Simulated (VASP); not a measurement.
# Re: RPA pressure from two volumes

Re, Fm-3m (no. 225), 1 atom in the cell. PBE, RPA total energies; PAW potentials Re_sv_GW (PBE set).

Long-wave limit: left out; k mesh of the exchange step: 8 × 8 × 8; Volumes (share of the given one): 0.97, 1.03.

## Input

INCAR.step1:
```
  ISMEAR = 0
  SIGMA = 0.1
  EDIFF = 1E-8
  PREC = Accurate
  LASPH = True
  LREAL = False
  LCHARG = False
  ENCUT = 400
  GGA = PE
  LWAVE = True
  ALGO = Normal
  KPAR = 4
```

INCAR.step2, as INCAR.step1 but for:
```
- LWAVE = True
- ALGO = Normal
+ ALGO = Eigenval
+ NELM = 1
+ LWAVE = False
+ PRECFOCK = Fast
+ LHFCALC = True
+ AEXX = 1.0
+ ALDAC = 0.0
+ AGGAC = 0.0
```

INCAR.step3:
```
  ISMEAR = 0
  SIGMA = 0.1
  EDIFF = 1E-8
  PREC = Accurate
  LASPH = True
  LREAL = False
  LCHARG = False
  ENCUT = 400
  GGA = PE
  ALGO = ACFDT
  NOMEGA = 16
  LWAVE = False
  PRECFOCK = Fast
```

KPOINTS.step1:
```
k-points
0
Gamma
  8 8 8
```

KPOINTS.step3:
```
Automatic mesh
0
Gamma
  6 6 6
  0 0 0
```

POSCAR.step1:
```
Re
1.0
    0.0000000000      1.9550491410      1.9550491410
    1.9550491410      0.0000000000      1.9550491410
    1.9550491410      1.9550491410      0.0000000000
Re
1
Direct
    0.0000000000      0.0000000000      0.0000000000
```

POSCAR.step4:
```
Re
1.0
    0.0000000000      1.9945557272      1.9945557272
    1.9945557272      0.0000000000      1.9945557272
    1.9945557272      1.9945557272      0.0000000000
Re
1
Direct
    0.0000000000      0.0000000000      0.0000000000
```

Commands (each step's output is kept before the next begins):
```
cat potpaw_PBE.64/Re_sv_GW/POTCAR > POTCAR
cp INCAR.step1 INCAR
cp KPOINTS.step1 KPOINTS
cp POSCAR.step1 POSCAR
mpirun -np 4 vasp_std > vasp.out
cp INCAR.step2 INCAR
mpirun -np 4 vasp_std > vasp.out
rm WAVECAR CHG
cp INCAR.step3 INCAR
cp KPOINTS.step3 KPOINTS
mpirun -np 4 vasp_std > vasp.out
rm WAVECAR CHG
cp INCAR.step1 INCAR
cp KPOINTS.step1 KPOINTS
cp POSCAR.step4 POSCAR
mpirun -np 4 vasp_std > vasp.out
cp INCAR.step2 INCAR
mpirun -np 4 vasp_std > vasp.out
rm WAVECAR CHG
cp INCAR.step3 INCAR
cp KPOINTS.step3 KPOINTS
mpirun -np 4 vasp_std > vasp.out
```

## Result

- RPA pressure (GPa): -10.9
- Volumes (Å³/atom): 14.945, 15.870
- Energy, smaller less larger volume (meV/atom): -63.0
- Pressure with exact exchange and no correlation (GPa): -23.4
- Pressure from correlation alone (GPa): 12.5
- Pressure in PBE (GPa): -9.0

The pressure is the energy difference between the two volumes (0.97 and 1.03 of the given one) over their difference.

VASP 6.6.1 took 1069 s on 4 cores (Intel Xeon Platinum 8488C (Sapphire Rapids)), a shared host.
